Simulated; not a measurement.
# Calculated with an electronic-structure code: RbNbF₆, relaxation

Launch command:

```bash
dft run input.yaml --threads 2 --pin off --max-ram 2560MiB --backend cpu --events-out ev --progress --plain --runs-dir out
```

input.yaml:

```yaml
crystal:
  lattice:
    - [3.91522, 2.260455, 2.708371]
    - [-3.91522, 2.260455, 2.708371]
    - [0.0, -4.52091, 2.708371]
  atoms:
    - { symbol: Rb, position: [0.0, 0.0, 0.0] }
    - { symbol: F, position: [0.208, 0.5809, 0.3068] }
    - { symbol: F, position: [0.3068, 0.208, 0.5809] }
    - { symbol: F, position: [0.5809, 0.3068, 0.208] }
    - { symbol: F, position: [0.792, 0.4191, 0.6932] }
    - { symbol: F, position: [0.6932, 0.792, 0.4191] }
    - { symbol: F, position: [0.4191, 0.6932, 0.792] }
    - { symbol: Nb, position: [0.5, 0.5, 0.5] }
  symmetry: { tolerance: 0.0003 }
kpoints:
  mp_grid: { grid: [4, 4, 4], shift: [0, 0, 0] }
magnetization:
  spin_polarized: false
scf:
  occupations: { method: fermi_dirac, width: 0.0363 }
  lower_state_search: "off"
hamiltonian:
  pseudopotentials: { kind: paw }
  xc: r2scan
basis:
  ecutwfc: 500
  fft_grid_basis: typed
relax:
  max_steps: 80
  cell: { p_target: 0.0 }
output:
  forces: true
  stress: true
  eigenvalues: true
  bader: true
  populations: true
  elf: true
  write_potential: true
  volumetric_format: npy
  dos:
    e_range: [-12, 8]
    de: 0.05
    projected: { site_lists: { F: [F], Nb: [Nb], Rb: [Rb] } }
checkpoint:
  read: saved_state
```

Origin of the cell: a known structure type with other elements, at an estimated volume, so it need not be a known compound.

The saved state is a converged single point of the same cell.

Steps («new basis» is an SCF on plane waves selected anew at the same cell):

```json
{"step": "1", "ΔF (meV/atom)": "0.0", "max force component (eV/Å)": "1.101", "P (GPa)": "4.28", "volume (Å³)": "143.82", "SCF iterations": "5", "step was": "accepted"}
{"step": "2", "ΔF (meV/atom)": "-29.6", "max force component (eV/Å)": "0.091", "P (GPa)": "0.21", "volume (Å³)": "131.95", "SCF iterations": "7", "step was": "accepted"}
{"step": "3", "ΔF (meV/atom)": "-30.6", "max force component (eV/Å)": "0.014", "P (GPa)": "0.04", "volume (Å³)": "130.01", "SCF iterations": "7", "step was": "accepted"}
{"step": "4", "ΔF (meV/atom)": "-30.9", "max force component (eV/Å)": "0.007", "P (GPa)": "-0.02", "volume (Å³)": "129.12", "SCF iterations": "7", "step was": "accepted"}
{"step": "5", "ΔF (meV/atom)": "-30.9", "max force component (eV/Å)": "0.003", "P (GPa)": "-0.02", "volume (Å³)": "129.21", "SCF iterations": "8", "step was": "accepted"}
{"step": "6", "ΔF (meV/atom)": "-29.4", "max force component (eV/Å)": "0.002", "P (GPa)": "0.03", "volume (Å³)": "129.21", "SCF iterations": "7", "step was": "new basis"}
```

The starting structure.

Space group R-3 (No. 148); the run's cell has a = 5.270 Å, b = 5.270 Å, c = 5.270 Å, α = 95.96°, β = 95.96°, γ = 95.96°. Shortest distances: F–Nb 1.87 Å, F–F 2.62 Å, F–Rb 3.09 Å.

The relaxed structure.

Space group R-3 (No. 148); the run's cell has a = 5.094 Å, b = 5.094 Å, c = 5.094 Å, α = 96.77°, β = 96.77°, γ = 96.77°. Shortest distances: F–Nb 1.91 Å, F–F 2.66 Å, F–Rb 2.95 Å.

```
CELL_PARAMETERS angstrom
3.80876 2.19899 2.57124
-3.80876 2.19899 2.57124
0.00000 -4.39797 2.57124
ATOMIC_POSITIONS crystal
Rb 0.00000 0.00000 0.00000
F 0.18877 0.57896 0.29430
F 0.29430 0.18877 0.57896
F 0.57896 0.29430 0.18877
F 0.81123 0.42104 0.70570
F 0.70570 0.81123 0.42104
F 0.42104 0.70570 0.81123
Nb 0.50000 0.50000 0.50000
```

```yaml
Free_energy_lowered_by: 29.4 meV/atom
Volume_change: -10.16 %
Final_pressure: 0.03 GPa
Relaxation_steps_listed: 6
Formation_energy_elements_under_the_same_functional_gases_as_molecules_uncorrected: -3.415 eV/atom
Gap_on_the_mesh: 6.15 eV
```

Caveats: the relaxation held the start's symmetry, so the end may be a saddle point.

The run took 77 s on 2 threads of Arm Neoverse V1, with other jobs on the host, peak memory 0.73 GiB, from a saved density.
